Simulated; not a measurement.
# Mg2ZnO3: rattling a relaxed structure

It was reached by relaxing an invented guess, and it needn't be the stable form of this composition.

Theory: DFT PBE, scalar-relativistic, plane waves, PAW. Settings: cutoff 420 eV, Γ-centred mesh 6×6×6 on the computed 12-atom cell, Gaussian smearing of 0.02 eV; no spin polarisation.

The cell below (12 atoms, space group Cmc2_1 (No. 36)) is relaxed within its symmetry.

```cif
data_structure
_symmetry_space_group_name_H-M 'P 1'
_symmetry_Int_Tables_number 1
_cell_length_a 5.7054
_cell_length_b 5.7054
_cell_length_c 5.2083
_cell_angle_alpha 90.000
_cell_angle_beta 90.000
_cell_angle_gamma 59.980
_cell_volume 146.80
loop_
_atom_site_label
_atom_site_type_symbol
_atom_site_fract_x
_atom_site_fract_y
_atom_site_fract_z
_atom_site_occupancy
Mg1 Mg 0.49826 0.83438 0.00093 1
Mg2 Mg 0.83438 0.49826 0.50093 1
Mg3 Mg 0.50174 0.16562 0.50093 1
Mg4 Mg 0.16562 0.50174 0.00093 1
Zn1 Zn 0.83196 0.16804 0.00342 1
Zn2 Zn 0.16804 0.83196 0.50342 1
O1 O 0.83237 0.50388 0.11707 1
O2 O 0.49612 0.16763 0.11707 1
O3 O 0.16761 0.83239 0.11558 1
O4 O 0.50388 0.83237 0.61707 1
O5 O 0.16763 0.49612 0.61707 1
O6 O 0.83239 0.16761 0.61558 1
```

For the test it was strained at random (σ = 1.5 % a component), the atoms were moved at random (σ = 0.10 Å), and all was relaxed again on a coarse 4×4×4 mesh (in the run’s order of axes) with 0.10 eV smearing, with no symmetry imposed.

Q: Does it come back?

A: It returns, within 1 meV/atom of the unmoved cell on that mesh and with the same symmetry when read at 0.1 Å. No instability shows in this cell; modes of other wave vectors, which need another repeat, aren't tested.

Wall-clock times with 12 atoms in the input, where recorded: PBE single point, 15 s; PBE cell relaxation (2 runs), 4.3 to 4.5 min each. They ran on one thread of Intel Xeon Platinum 8259CL (Skylake/Cascade Lake). Launch command: `dft run input.yaml --threads 1 --pin off --max-ram 2560MiB --backend cpu --events-out ev --progress --plain --runs-dir out`. This isn't a like-for-like benchmark. The hosts were shared with other jobs. The program was a development build.
